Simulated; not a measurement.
Ligand exchange: C4H8O + CH5AlO3 → C3H6O2 + C2H7AlO2

Species: C4H8O (2-butanone) `CCC(C)=O`, singlet; CH5AlO3 `C[O][Al]([OH])[OH]`, singlet; C3H6O2 (propionic acid) `CCC(=O)O`, singlet; C2H7AlO2 `C[O][Al]([CH3])[OH]`, singlet. The partners trade CH3 for OH: C–CH3 and Al–OH bonds give way to C–OH and Al–CH3.

Shapes, held fixed at every level: PBE0-D4/def2-TZVP. Flexible molecules stand in one conformer, not always the lowest. Programs: an electronic-structure code. Electronic energies: no zero-point or thermal term.

```csv
level,kind,ΔE (kJ/mol),less CCSD(T)/CBS estimate,core time (sum over the molecules)
r2SCAN-D4/def2-TZVPP,meta-GGA,+66.9,-16.0,74 s
B3LYP-D4/def2-TZVPP,global hybrid,+74.6,-8.3,66 s
wB97M-V/def2-TZVPP,range-separated hybrid,+70.0,-12.9,2.8 min
B2PLYP/def2-TZVPP,double hybrid,+77.2,-5.7,83 s
MP2/def2-TZVPP,perturbation theory,+83.4,+0.5,–
CCSD(T)/def2-TZVPP,coupled cluster or CI,+79.5,-3.4,42 min
CCSD(T)/CBS estimate,coupled cluster or CI,+82.9,0.0,48 min
```

The highest level, CCSD(T)/CBS estimate, gives ΔE = +82.9 kJ/mol; the levels span +66.9 to +83.4. The column of differences is taken from that level and isn't an error. No measured value is set beside it here. The CBS estimate extrapolates MP2 from def2-TZVPP and def2-QZVPP and adds CCSD(T) − MP2 in the triple-zeta set, cores frozen. Core time is wall time times threads, on shared x86 and Arm servers, and rough.

The exchange is clearly uphill at every level, so the preference for hydroxide on aluminium and methyl on the acyl carbon doesn't depend on the method. Aluminium is strongly electropositive and Lewis acidic: its bond to oxygen is highly polar and probably gains a little from lone-pair donation into the formally empty Al 3p orbital, neither of which methyl can match. Conjugation between the new hydroxyl group and the carbonyl stabilises propionic acid, but recovers only part of that loss.

The density functionals all give a smaller penalty than the CBS estimate, though wB97M-V falls below B3LYP, so the gap doesn't close steadily with functional complexity. MP2's near coincidence with the estimate is largely a cancellation: in the same triple-zeta basis it lies above CCSD(T), +83.4 against +79.5 kJ/mol, while enlarging the basis raises the reaction energy by a similar amount. The energies describe isolated monomers; aggregation through bridging hydroxide or methoxide could shift the balance in condensed phases.

Run times: 23 of the runs behind this (inputs of 10 to 13 atoms) needed 3.2 s to 2.7 min of wall time each (median 5 s), on 4 threads of Arm Neoverse V1 or Arm Neoverse V2. Among them: B3LYP-D4/def2-TZVPP single point (4 runs, 10 to 13 atoms), 3.2 to 4 s each; r2SCAN-D4/def2-TZVPP single point (4 runs, 10 to 13 atoms), 3.7 to 4.1 s each; wB97M-V/def2-TZVPP single point (4 runs, 10 to 13 atoms), 8.5 to 10 s each; PBE0-D4/def2-TZVP vibrational analysis (3 runs, 10 to 12 atoms), 1.8 to 2.2 min each; CCSD(T)/def2-TZVPP single point (4 runs, 10 to 13 atoms), 2 to 2.7 min each. This isn't a like-for-like benchmark. The hosts were shared, so the times are rough. The program was a development build.
